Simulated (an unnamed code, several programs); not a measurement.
BaSrO2, ordered on the rocksalt lattice (R-3m) with 4 atoms a cell, relaxed with r2SCAN in the unnamed code (plane waves, PAW): space group R-3m (No. 166), trigonal; conventional cell a = 3.776 Å, c = 18.620 Å, 19.16 Å³ an atom. Around Sr lie 6 O at 2.62 Å; around Ba lie 6 O at 2.73 Å; around O lie 3 Sr at 2.62 Å and 3 Ba at 2.73 Å. The cell was then scaled with its shape and fractional coordinates held, which makes it stiffer than a relaxed compression. The calculation is spin-unpolarised, and the structure need not be a phase that has been made.

```csv
V (Å³/atom),E (meV/atom)
18.009,20.35
19.158,0.00
19.733,4.22
20.308,16.13
```

(1) Pass a cubic E = c₀ + c₁u + c₂u² + c₃u³, with u = V − 19.302 Å³, through these points.

(2) Where is the minimum, and what bulk modulus follows?

(3) Predict the energy and the pressure at the withheld volume, 18.584 Å³.

Answers

(1) c₀ = 0.26, c₁ = +3.715, c₂ = 13.261, c₃ = -1.2618 (meV and Å³).

(2) dE/du = 0 at u = -0.137, so V₀ = 19.16 Å³. B = V₀ d²E/dV² = 19.16 × (2c₂ + 6c₃u) = 19.16 × 27.562 = 528 meV/Å³, and 1 meV/Å³ is 0.16022 GPa: 85 GPa. A third-order Birch-Murnaghan fit to all five points gives 19.16 Å³ and 84 GPa.

(3) With u = -0.718: E ≈ 4.90 meV and P = −dE/dV ≈ +2.77 GPa. The run gives 4.83 meV and, from its stress, +2.76 GPa.

Time and hardware: 5 of the runs behind this (r2SCAN single point; inputs of 4 atoms) needed 4.8 to 5.4 s of wall time each (median 5.2 s), on 2 threads of Arm Neoverse V1. Launch command: `dft run input.yaml --threads 2 --pin off --max-ram 2764MiB --backend cpu --events-out ev --progress --plain --runs-dir out`. The hosts were shared, and the unnamed code was a development build.
